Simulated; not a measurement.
MoOTe as a Janus 2H monolayer, relaxed with r2SCAN in a plane-wave code. The sheet's in-plane cell has a = 3.182 Å, b = 3.182 Å (γ = 120.0°), and its outermost atoms lie 2.99 Å apart along the normal. Mo has 3 O at 2.11 Å and 3 Te at 2.68 Å; O has 3 Mo at 2.11 Å; Te has 3 Mo at 2.68 Å and 6 Te at 3.18 Å.

The axes x, y and z are those of this cell:
```yaml
crystal:
  lattice:
    - [3.18225, 0.00000, 0.00000]
    - [-1.59112, 2.75591, 0.00000]
    - [0.00000, 0.00000, 30.43320]
  atoms:
    - { symbol: Mo, position: [0.33333, 0.66667, 0.30577] }
    - { symbol: O, position: [0.66667, 0.33333, 0.33985] }
    - { symbol: Te, position: [0.66667, 0.33333, 0.24157] }
```
The sheet repeats along a and b alone.

Unstrained: With r2SCAN the valence top lies at Γ and the conduction bottom at K, 0.302 eV higher; the smallest vertical gap, at k = (0.433, 0.133, 0), is 1.395 eV. The HSE06 gap is indirect, 0.694 eV (Γ to K), below the direct gap of 1.885 eV at k = (0.433, 0.133, 0). Meshes: r2SCAN 12×12×1, HSE06 6×6×1. Strains are changes of length per length, and xy shears are angles. After each strain the atoms were relaxed again with r2SCAN within the symmetry that the strain leaves, so tilts or polar shifts that break it weren't tested; points keep the names that they have in the unstrained zone. Note: simulated data, non-magnetic, for a generated structure that need not be the stable one.

**Question.** Estimate what xy shear, engineering strain (angle) +4.0 % does to the gap.

**Answer.** r2SCAN: the gap goes from 0.302 to 0.301 eV (-0.001 eV). The r2SCAN energy rises by 7.7 meV an atom.

**Question.** Estimate what uniaxial +3.0 % along x, other directions held does to the gap.

**Answer.** r2SCAN: the gap goes from 0.302 to 0.179 eV (-0.123 eV). HSE06: the gap goes from 0.694 to 0.552 eV (-0.142 eV). The r2SCAN energy rises by 11.1 meV an atom.

**Question.** Estimate what in-plane biaxial -1.0 % does to the gap.

**Answer.** r2SCAN: the gap goes from 0.302 to 0.396 eV (+0.094 eV). HSE06: the gap goes from 0.694 to 0.800 eV (+0.106 eV). The r2SCAN energy rises by 3.5 meV an atom.

**Question.** Estimate what in-plane biaxial -0.5 % does to the gap.

**Answer.** r2SCAN: the gap goes from 0.302 to 0.347 eV (+0.045 eV). HSE06: the gap goes from 0.694 to 0.745 eV (+0.051 eV). The r2SCAN energy rises by 0.9 meV an atom.

No spin-orbit coupling is included; it can move band edges with weight on the heavy atoms by tenths of an eV.

Coordinates of k points refer to the reciprocal vectors of the primitive cell of the runs.

The meshes of the hybrids are coarse, so their gaps aren't converged to the digits shown.

For some runs the program warns that the potential is rough where the density is thin, which bears on empty states near the vacuum.

Wall-clock times with 3 atoms in the input: r2SCAN single point (5 runs), 20 to 88 s each; HSE06 single point (4 runs), 3.2 to 6.8 min each. They ran on 4 threads of Intel Xeon at 2.5 GHz (Skylake/Cascade Lake). Launch command: `dft run input.yaml --threads 4 --pin off --max-ram 5529MiB --backend cpu --events-out ev --progress --plain --runs-dir out`. This isn't a like-for-like benchmark. The hosts were shared, so the times are rough. The program was a development build.
